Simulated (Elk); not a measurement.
# Doping ZrRh through the nuclear charge of Rh

Fractional nuclear charges stand for the mean of neighbouring elements (the virtual-crystal approximation); no such atom exists.

The cell is held:

```
cell (Å)
  3.1150 0.0000 0.0000
  0.0000 3.1150 0.0000
  0.0000 0.0000 3.1150
atom  nuclear charge  fractional position
  1  45.00  0.0000 0.0000 0.0000
  2  40.00  0.5000 0.5000 0.5000
```

This is a prototype cell at a chosen volume, and whether it is the ground state is a separate question.

All numbers are PBE results (scalar-relativistic) from Elk 11.2.3 (with local patches), with a Γ-centred 11×11×11 k mesh, Fermi–Dirac smearing of 0.054 eV, R·Kmax = 7.5, lmax = 8, sphere radii Rh 2.40, Zr 2.40 bohr, no spin polarisation. Methods: all-electron APW+lo with Dirac cores.

Elk's basis wasn't converged run by run.

Atom 1 changes charge, and the electrons follow. A fractional atom takes the basis of the next heavier element. The Zr 3d5/2 level counts as depth below the Fermi level (valence top where gapped). N(EF) comes from the interpolated density of states, gaps from the mesh and a band path.

| charges | gap (eV) | N(EF), interpolated DOS (states/eV/atom) | sphere electrons − Z, atom 1 | interstitial electrons | Zr 3d5/2 (eV) |
| --- | --- | --- | --- | --- | --- |
| 44.00 (Ru) | 0.00 | 0.30 | -1.392 | ? | 167.43 |
| 44.50 (Ru–Rh) | 0.00 | 0.64 | -1.297 | 3.568 | 167.72 |
| 44.75 (Ru–Rh) | 0.00 | 0.78 | -1.250 | 3.527 | 167.75 |
| 44.90 (Ru–Rh) | 0.00 | 0.84 | -1.223 | 3.504 | 167.74 |
| 45.00 (Rh) | 0.00 | 0.87 | -1.206 | 3.490 | 167.74 |

Task: What belongs in the row "44.00 (Ru)", column "interstitial electrons"?

Result: 3.640.

Task: Test the rigid-band picture on the row 44.90 (Ru–Rh).

Result: It removes 0.10 electrons a cell. With a mean N(EF) of 1.71 states/eV a cell, rigid bands would move the Fermi level by -0.06 eV. The Zr 3d5/2 level deepens by 0.00 eV. The two needn't agree, since the added charge also shifts the potential at the watched atom.

Cost: 5 timed runs behind this (inputs of 2 atoms) needed 23 to 25 s of wall time each (median 23 s), on one thread of Arm Neoverse V1. Launch command: `OMP_NUM_THREADS=1 elk`. The hosts were shared with other jobs.
